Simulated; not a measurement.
Crystals of one type (P3m1): Bulk modulus and equilibrium volume per atom

Energy against volume at fixed shape and fractional coordinates by the named method, from the given cell, third-order Birch-Murnaghan fit where the minimum lies in the range, no spin or spin-orbit, a sheet repeats along a, b. The results are calculated, by an electronic-structure code.

Settings of every row: method r2SCAN; periodic directions 3; potentials PAW; wave cutoff 500 eV.

Limits: cells from prototypes or lists of computed structures, which needn't be the stable phases (all rows); cells and atoms come from relaxations with r2SCAN.

Each row is one crystal in space group P3m1 (No. 156) with 4 atoms in the cell and the same ratio of atoms; x is the equilibrium volume per atom, y the bulk modulus.

```
row  formula  k mesh  smearing width (eV)  equilibrium volume per atom (Å³)  bulk modulus (GPa)
  1    Ga₂PN   9x9x4                 0.02                            15.606               121.0
  2   Ga₂AsN   6x6x4                 0.02                            16.705               108.6
  3    In₂PN   6x6x4                 0.02                            20.376                92.4
  4   In₂AsN   6x6x4                 0.02                            21.483                84.5
  5   Ga₂SbP   6x6x4                 0.02                            24.418                   ?
  6   Al₂SbP   6x6x4                    0                            24.734                70.2
  7  Ga₂SbAs   6x6x4                 0.02                            25.804                60.8
```

Question: what bulk modulus should Ga₂SbP (row 5) have?

Worked estimate. Within a structure type the bulk modulus often falls roughly as a power of the volume, so take logarithms of both. The shown rows have ln x = 2.748, 2.816, 3.014, 3.067, 3.208, 3.251 and ln y = 4.796, 4.688, 4.526, 4.437, 4.251, 4.108. The means are 3.017 and 4.468; the sums about them are S_xx = 0.2065 and S_xy = -0.2599, so the exponent is -1.26, and the standard deviation about the line is 5.1 %. Row 5 has ln x = 3.195, so ln y = 4.468 − 1.26 × (3.195 − 3.017) = 4.244 and y = 69.7 GPa.

The calculation gave 66.5 GPa. The line lies 3.2 GPa too high, within two standard deviations. The line sums up these rows, a set chosen because a line describes it; it is no law, within this structure type or beyond it.

Run times: 34 timed runs behind this (r2SCAN single point; inputs of 4 atoms) took 2.2 to 12 s of wall time each (median 6.7 s), on 2 threads of various AMD EPYC and Arm Neoverse processors. Launch command: `dft run input.yaml --threads 2 --pin off --max-ram 2764MiB --backend cpu --events-out ev --progress --plain --runs-dir out`. The hosts were shared, and the program was a development build.
